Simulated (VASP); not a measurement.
A run of VASP 6.6.1:

Contents of INCAR:

```
SYSTEM = HfS2
PREC = Accurate
ENCUT = 520
EDIFF = 1E-6
ISMEAR = 0
SIGMA = 0.02
LREAL = .FALSE.
LASPH = .TRUE.
NELM = 100
ALGO = Normal
ISIF = 2
LWAVE = .FALSE.
LCHARG = .FALSE.
LDIPOL = .TRUE.
IDIPOL = 3
DIPOL = 0.5 0.5 0.500
GGA = PE
IVDW = 12
NBANDS = 18
```

The input KPOINTS:

```
Automatic mesh
0
G
  9 9 1
  0 0 0
```

POSCAR

```
HfS2
1.0
    3.6183568461      0.0000000000      0.0000000000
   -1.8091784231      3.1335889487      0.0000000000
    0.0000000000      0.0000000000     32.0000000000
Hf S
1 2
Direct
    0.0000000000      0.0000000000      0.5000000000
    0.3333333333      0.6666666667      0.5454830430
    0.6666666667      0.3333333333      0.4545169570
```

Potentials or basis: VASP PAW PBE potentials, release 64 (Hf_pv, S).

Command:

```sh
$ cat potpaw_PBE.64/Hf_pv/POTCAR potpaw_PBE.64/S/POTCAR > POTCAR
$ mpirun -np 1 vasp_std > vasp.out
```

Hardware: 1 thread of AMD EPYC 9R45 (Zen 5), with other jobs on the host.

Q: Estimate the wall time of this run.

A: Wall time 86 s on 1 thread of AMD EPYC 9R45 (Zen 5), on a shared host, peak memory 0.44 GiB. Counts: scf iterations 22, k points 12.
